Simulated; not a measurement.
An input:

```yaml
crystal:
  lattice:
    - [2.8183766237, 0.0, 0.0]
    - [-1.4091883118, 2.4407857536, 0.0]
    - [0.0, 0.0, 9.0318236595]
  atoms:
    - { symbol: Ti, position: [0.0, 1.0, 0.0] }
    - { symbol: Ti, position: [0.0, 1.0, 0.5] }
    - { symbol: Ti, position: [0.3333333333, 0.6666666667, 0.25] }
    - { symbol: Ti, position: [0.6666666667, 0.3333333333, 0.75] }
hamiltonian:
  xc: lda
  pseudopotentials:
    kind: paw
    paw:
      Ti: "pseudopotentials/Ti.paw"
basis:
  ecutwfc: 420
  fft_grid_basis: typed
kpoints:
  mp_grid: { grid: [14, 14, 4], shift: [0, 0, 0] }
magnetization:
  spin_polarized: false
scf:
  occupations: { method: fermi_dirac, width: 0.1 }
  lower_state_search: "off"
output:
  stress: true
  write_density: true
  write_potential: true
  elf: true
  volumetric_format: npy
```

and its output:

```
Warning: the record states the generating functional pbe (its physics header spells it `PBE`), which answers neither for hamiltonian.xc's functional nor for the lda family's — results may be inconsistent (PPs are generated against a specific XC)
Engine: dft, aarch64-unknown-linux-gnu
Pseudopotentials: kind: paw
Pseudopotential: Ti, paw, valence charge 12, recommended cutoff 420 eV (normal) 
Functional definition: SPW92
  exchange = slater_x
  correlation = pw_c
Crystal: 4 atoms, lattice volume = 62.130 Å³
Basis set: ecut = 420 eV, 1231 PW (Γ)
Bands: 29, of which v1, the nominal top of the filled ones, is band 24 counted from 1 (23 counted from 0)
Symmetry: 24 space group operations
Space group: P63/mmc (ITA 194), of the structure as read, at distance tolerance 4.0e-5 Å
k-points: 72 of 784
Non-local potential: Ti, projectors of the file, l = 0: 3, l = 1: 2, l = 2: 3, l = 3: 1
PAW form: soft (Blöchl's): semilocal exchange-correlation on the pseudo side does not see the compensation charge
PAW frozen core: Ti, regenerated for the run's functional, and the local potential with it (the file was generated under x = pbe(κ = 0.804, μ = 0.2195149727645171), c = pbe(β = 0.06672455060314922))
PAW one-centre angular grid: Ti, 590 points (default); XC on 64 Gauss nodes
Initial density: superposition of atomic densities (neutral atoms: chi_scale 0, normalization atom), corrected by the library's trained network
Initial wavefunctions: pseudopotential atomic-orbital guess
Functional: x = slater, c = lda
SCF iter   1: F=—  HF=-9801.081583 eV  |F-HF|=—  |Δ(HF+E_count)|=         —  Δρ=7.30e-3  dr2=3.37e-2  ethr=1.77e-3  ⟨swp⟩=4.3  Hψ=8102  notcnv=0
SCF iter   2: F=—  HF=-9801.076163 eV  |F-HF|=—  |Δ(HF+E_count)|=   5.42e-3  Δρ=3.41e-3  dr2=5.58e-3  ethr=7.02e-5  ⟨swp⟩=1.0  Hψ=2664  notcnv=0
SCF iter   3: F=—  HF=-9801.075287 eV  |F-HF|=—  |Δ(HF+E_count)|=   8.76e-4  Δρ=7.31e-4  dr2=2.08e-4  ethr=1.16e-5  ⟨swp⟩=2.4  Hψ=2783  notcnv=0
SCF iter   4: F=—  HF=-9801.075279 eV  |F-HF|=—  |Δ(HF+E_count)|=   7.57e-6  Δρ=1.00e-4  dr2=5.78e-6  ethr=4.33e-7  ⟨swp⟩=2.0  Hψ=2503  notcnv=0
SCF iter   5: F=—  HF=-9801.075277 eV  |F-HF|=—  |Δ(HF+E_count)|=   2.46e-6  Δρ=2.05e-5  dr2=1.32e-7  ethr=1.20e-8  ⟨swp⟩=2.3  Hψ=3130  notcnv=0
SCF iter   6: F=-9801.075277 eV  HF=-9801.075277 eV  |F-HF|=2.44e-10  |Δ(HF+E_count)|=   2.41e-8  Δρ=3.72e-6  dr2=5.31e-9  ethr=2.08e-10  ⟨swp⟩=8.0  Hψ=12361  notcnv=0
the search or the solves at the SCF's close seem to have found levels that the self-consistency loop had missed (the run counts 1). By its estimate they hold 2.85e-7 electrons. The energies and the density leave them out; if the run goes on with those levels, later outputs use occupations computed again with them
SCF 1 converged in 6 iterations: F = -9801.075277 eV  dr2 = 5.31e-9
SCF converged after 6 iterations
Free energy (F): -9801.075277 eV
Harris-Foulkes:  -9801.075277 eV  (|F-HF|=2.44e-10)
Internal energy: -9800.872649 eV  (E = F + TS)
E sigma→0 (E₀):  -9800.973963 eV
Entropy (-TS):   -0.202627 eV (-50.657 meV/atom)
Fermi energy:    14.822259 eV
--- Per-component energies (eV) ---
  E_band       = -539.696258
  E_kinetic    = 1101.283282
  E_local      = -3019.912448  (includes V_loc(G=0)·N_el)
  E_nonlocal   = 49.729429
  E_hartree    = 1255.087837
  E_xc         = -390.034795
  E_vxc        = -491.006520  (∫ρ·V_xc dr)
  E_paw        = -3998.003038  (= ΣΔE_a)
  E_vpaw       = -689.965471  (= ΣTr[D̂ρ^β])
  E_aug_tail   = 0.000465  (compensation charges beyond the density's cutoff)
  E_ewald      = -4800.327183
  E_core_change = 1.303801  (= ΣΔE_core)
  E_smearing   = -0.202627  (= −TS)
  E_closure    = -0.000000  (closes the sum)
  Σ components = -9801.075277   (vs F -9801.075277, Δ=0.00e0)
--- Stress (GPa, compression-positive) ---
        5.350328      -0.000000       0.000000
       -0.000000       5.350328      -0.000000
        0.000000      -0.000000       5.501227
  P = ⅓ Tr σ = 5.4006 GPa (54.006 kbar)
--- Band table (eV; the first three rows and the last of 72) ---
  k-point 0: bands = ["-41.1533", "-41.0565", "-41.0342", "-40.9352", "-18.1824", "-17.6959", "-17.6718", "-17.3005", "-17.3005", "-17.2524", "-17.2524", "-17.2054", "-17.2054", "-17.1595", "-17.1565", "-17.1565", "8.5723", "10.5208", "10.5609", "11.9542", "14.9210", "14.9498", "15.4995", "15.4995", "15.5894", "15.5894", "15.8142", "15.9559", "15.9559"]
  k-point 1: bands = ["-41.1452", "-41.0882", "-41.0022", "-40.9436", "-18.1453", "-17.8778", "-17.4862", "-17.2957", "-17.2957", "-17.2639", "-17.2639", "-17.2004", "-17.1938", "-17.1938", "-17.1614", "-17.1614", "8.7168", "9.7756", "11.2583", "11.9139", "14.9117", "15.1814", "15.5452", "15.5452", "15.6378", "15.6378", "15.7228", "15.7608", "15.8809"]
  k-point 2: bands = ["-41.1223", "-41.1223", "-40.9673", "-40.9673", "-18.0389", "-18.0389", "-17.3160", "-17.3160", "-17.2822", "-17.2822", "-17.2822", "-17.2822", "-17.1752", "-17.1752", "-17.1752", "-17.1752", "9.1347", "9.1347", "11.7257", "11.7257", "15.2393", "15.2393", "15.4857", "15.4857", "15.6551", "15.6551", "15.6551", "15.6551", "15.8560"]
  k-point 71: bands = ["-40.9176", "-40.9176", "-40.8926", "-40.8926", "-17.9255", "-17.9255", "-17.8842", "-17.8842", "-17.7124", "-17.7124", "-17.6560", "-17.6560", "-17.4331", "-17.4331", "-17.3682", "-17.3682", "13.0689", "13.0689", "13.3899", "13.3899", "13.6113", "13.6113", "13.7416", "13.7416", "14.9296", "14.9296", "15.0014", "15.0014", "16.6171"]
```

The run behind this (4 atoms in its input) took 4.9 s (wall time) on 2 threads (processor not recorded). The program was a development build.
